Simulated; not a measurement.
As: pressure and energy change per atom as volume scale varies

Plane-wave DFT, scalar-relativistic PAW made under PBE with cores redone for the functional, no dispersion; the given relaxed cell is scaled uniformly, energy at zero smearing counts from the unscaled cell, pressure at the given Fermi-Dirac smearing is positive in compression. The results are calculated, by an electronic-structure code.

The cell before it is scaled or strained (space group Cmce, No. 64):
```
As
1.0
      1.8527    -5.7063     0.0000
      1.8527     5.7063     0.0000
      0.0000     0.0000     4.6691
As
4
Direct
  0.10599 0.89401 0.93128
  0.60599 0.39401 0.56872
  0.89401 0.10599 0.06872
  0.39401 0.60599 0.43128
```

Settings of every row: spin polarised no; functional PBE; wave cutoff 420 eV; smearing width 0.1 eV; k mesh 10x10x8.

Atom starting moment: 0 on all atoms.

Limits: a layered crystal: even scaling strains the bonds within the layers, so this curve is stiffer than the crystal under pressure; bonds stretch with the cell, so the curve is stiffer than the relaxed crystal; the cell comes from a prototype or a list of computed structures and needn't be the stable phase.

```csv
row,volume scale,V (Å³/atom),pressure (GPa),energy change per atom (meV)
1,0.88,21.719,9.82,81.51
2,0.92,22.707,?,?
3,0.96,23.694,2.61,7.86
4,1.04,25.668,-2.11,6.65
5,1.08,26.655,-3.82,25.05
6,1.12,27.643,-5.21,52.99
```

Question: what pressure and energy change per atom should row 2 give?

Worked fit of pressure. Take u = (V_r/V)^(2/3) − 1 with V_r = 25.668 Å³ an atom, which is twice the finite (Eulerian) strain; such expansions in the strain, on which the Birch-Murnaghan equation of state is built, carry the rest volume and the bulk modulus. The shown rows have u = 0.11781, 0.0548, 0, -0.02484, -0.04822. Least squares give pressure = −2.13 + 74.473 × u + 228.23 × u² GPa; a straight line predicts inner rows, each left out in turn, worse (root mean square 0.77 against 0.045 GPa). The rows lie off it by 0.01, -0.03, 0.02, 0.02, -0.02. The pressure vanishes at u = 0.0265, or V = 24.68 Å³ an atom, and there the bulk modulus at fixed shape and fractions is B = −V dP/dV = (2/3)(1 + u) dP/du = 59.2 GPa. Letting shape and atoms relax would as a rule lower it, by much in layered, chain or molecular crystals. The withheld row has u = 0.08515, so the fit gives −2.13 + 74.473 × (0.08515) + 228.23 × (0.08515)² = 5.87 GPa.

The calculation gave 5.83 GPa. The fit lies 0.04 GPa (0.27 % of the column's range) above it; its largest miss of a shown row is 0.03 GPa.

Worked fit of energy change per atom. Take u = (V_r/V)^(2/3) − 1 with V_r = 25.668 Å³ an atom, which is twice the finite (Eulerian) strain; such expansions in the strain, on which the Birch-Murnaghan equation of state is built, carry the rest volume and the bulk modulus. The shown rows have u = 0.11781, 0.0548, 0, -0.02484, -0.04822. Least squares give energy change per atom = 6.517 − 501.131 × u + 9652.93 × u² meV; a straight line predicts inner rows, each left out in turn, worse (root mean square 32 against 0.31 meV). The rows lie off it by 0.06, -0.18, 0.13, 0.13, -0.14 (root mean square 0.13 meV). Its lowest point lies at u = 0.0260, or V = 24.7 Å³ an atom, and the curvature there gives the bulk modulus at fixed shape and fractions, B = (4/9)(1 + u)² E″(u)/V = 58.6 GPa. Letting shape and atoms relax would as a rule lower it, by much in layered, chain or molecular crystals. The withheld row has u = 0.08515, so the fit gives 6.517 − 501.131 × (0.08515) + 9652.93 × (0.08515)² = 33.83 meV.

The calculation gave 33.62 meV. The fit lies 0.21 meV (0.28 % of the column's range) above it; its largest miss of a shown row is 0.18 meV.

Timing: 7 timed runs behind this (PBE equation of state; inputs of 4 atoms) took 30 to 44 s of wall time each (median 34 s), on one thread of Intel Xeon Platinum 8259CL (Skylake/Cascade Lake). Launch command: `dft run input.yaml --threads 1 --pin off --max-ram 3584MiB --backend cpu --events-out ev --progress --plain --runs-dir out`. The hosts were shared with other jobs. The program was a development build.
